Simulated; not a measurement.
**Strain and the gap of PbI2 (CdI2 type)**

PbI2 in the CdI2 structure, relaxed with r2SCAN+rVV10. Space group P-3m1 (No. 164), trigonal; conventional cell a = 4.564 Å, c = 7.048 Å, 42.38 Å³ an atom. Pb has 6 I at 3.24 Å; I has 3 Pb at 3.24 Å.

The axes x, y and z are those of this cell:
```
Pb I
1.0
     4.56408    0.00000    0.00000
    -2.28204    3.95261    0.00000
     0.00000    0.00000    7.04751
Pb I
1 2
Direct
  0.00000 0.00000 0.00000
  0.33333 0.66667 0.26671
  0.66667 0.33333 0.73329
```

Unstrained: PBE gives a direct gap of 2.231 eV at A. r2SCAN gives a direct gap of 2.626 eV at A. The HSE06 gap is direct at A: 2.934 eV. Meshes: PBE 6×6×4, r2SCAN 6×6×4, HSE06 6×6×4. Strains are changes of length per length, and xy shears are angles. After each strain the atoms were relaxed again with r2SCAN+rVV10 within the symmetry that the strain leaves, so tilts or polar shifts that break it weren't tested; points keep the names that they have in the unstrained zone. (Simulation; spin polarisation is off.)

Changes of the least gap in eV (an overlap counts as a negative gap):

| strain | volume change (%) | space group | PBE | r2SCAN | HSE06 |
| --- | --- | --- | --- | --- | --- |
| uniaxial -3.0 % along x | -3.0 | C2/m | -0.042 | -0.040 | -0.058 |
| xy shear, engineering strain (angle) +2.5 % | 0.0 | P-1 | -0.011 | -0.013 | -0.012 |
| epitaxial -1.5 % in the xy plane, free normal strain +1.39 % | -1.6 | P-3m1 | +0.023 | +0.032 | +0.011 |
| isotropic +1.5 % on every length | +4.6 | P-3m1 | +0.071 | +0.069 | +0.090 |

Uniaxial -3.0 % along x, other directions held. HSE06: the gap goes from 2.934 to 2.876 eV (-0.058 eV). Stress change with PBE, compression positive: xx +0.93, yy +0.35, zz +0.37, yz -0.11 GPa.

Xy shear, engineering strain (angle) +2.5 %. HSE06: the gap goes from 2.934 to 2.922 eV (-0.012 eV). Stress change with PBE, compression positive: xx 0.00, yy +0.01, zz 0.00, xy -0.23, xz +0.10 GPa.

Epitaxial -1.5 % in the xy plane, free normal strain +1.39 %. HSE06: the gap goes from 2.934 to 2.945 eV (+0.011 eV). Stress change with PBE, compression positive: xx +0.46, yy +0.46, zz +0.06 GPa.

Isotropic +1.5 % on every length. HSE06: the gap goes from 2.934 to 3.024 eV (+0.090 eV). Stress change with PBE, compression positive: xx -0.65, yy -0.65, zz -0.48 GPa. For HSE06, dE_g/d ln V = 2.0 eV over this step.

Spin-orbit coupling is left out; in compounds of Pb, Bi, Tl or Hg it can lower a gap by up to about 1 eV, split its edges or invert the bands.

The meshes of the hybrids are coarse, so their gaps aren't converged to the digits shown.

Wall times with 3 atoms in the input: PBE single point (5 runs), 1.6 to 4.1 s each; r2SCAN single point (5 runs), 3.4 to 8.8 s each; HSE06 single point (5 runs), 1.7 to 5.3 min each. They ran on 4 threads of Arm Neoverse V2. Launch command: `dft run input.yaml --threads 4 --pin off --max-ram 4608MiB --backend cpu --events-out ev --progress --plain --runs-dir out`. The times give a sense of scale, and aren't a controlled comparison. The hosts were shared, so the times are rough. The program was a development build.
